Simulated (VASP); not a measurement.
The system is Te2Br.

```
CELL_PARAMETERS angstrom
0.00000 3.75720 3.75720
3.75720 0.00000 3.75720
3.75720 3.75720 0.00000
ATOMIC_POSITIONS crystal
Te 0.25000 0.25000 0.25000
Te 0.75000 0.75000 0.75000
Br 0.00000 0.00000 0.00000
```

The cell was built by a generator and needn't be a form met in nature.

```yaml
Program: VASP 6.6.1
Task: relaxation of cell and atoms
Functional: r2SCAN
Dispersion: D3(BJ)
Potentials_or_basis: VASP PAW PBE potentials, release 64 (Te, Br)
Cutoff: 600 eV
k_mesh: 6 × 6 × 6
Occupations: gaussian, width 0.05 eV
Spin: no spin polarisation
```

At the start: pressure -2.9 GPa; volume 35.36 Å³/atom.

Question: How do energy, volume and symmetry change on relaxing?

Answer: Over 3 steps the energy falls by 32.8 meV/atom and the volume is 32.04 Å³/atom (-9.4 %); space group Fm-3m (No. 225, to 0.05 Å).

Step by step:
```csv
step,energy change (eV),largest force (eV/Å),pressure (GPa),volume (Å³)
1,0.0000,0.0000,-2.86,106.08
2,-0.0979,0.0000,-0.22,96.69
3,-0.0984,0.0000,-0.02,96.12
```

Final structure:
```
Te Br
1.0
     0.00000    3.63576    3.63576
     3.63576    0.00000    3.63576
     3.63576    3.63576    0.00000
Te Br
2 1
Cartesian
  1.8179 1.8179 1.8179
  5.4536 5.4536 5.4536
  0.0000 0.0000 0.0000
```

Caveat: the PAW data sets were made with another functional, which shifts forces and pressure a little; an odd number of electrons without spin polarisation forces a metal; a magnetic or distorted state may lie lower; pairwise dispersion overbinds metals, which lowers pressure and volume.

The r2SCAN+D3(BJ) cell relaxation behind this (3 atoms in its input) took 5.8 min of wall time on one MPI rank of AMD EPYC 7R13 (Zen 3). Command: `mpirun -np 1 vasp_std > vasp.out`. The host was shared with other jobs.
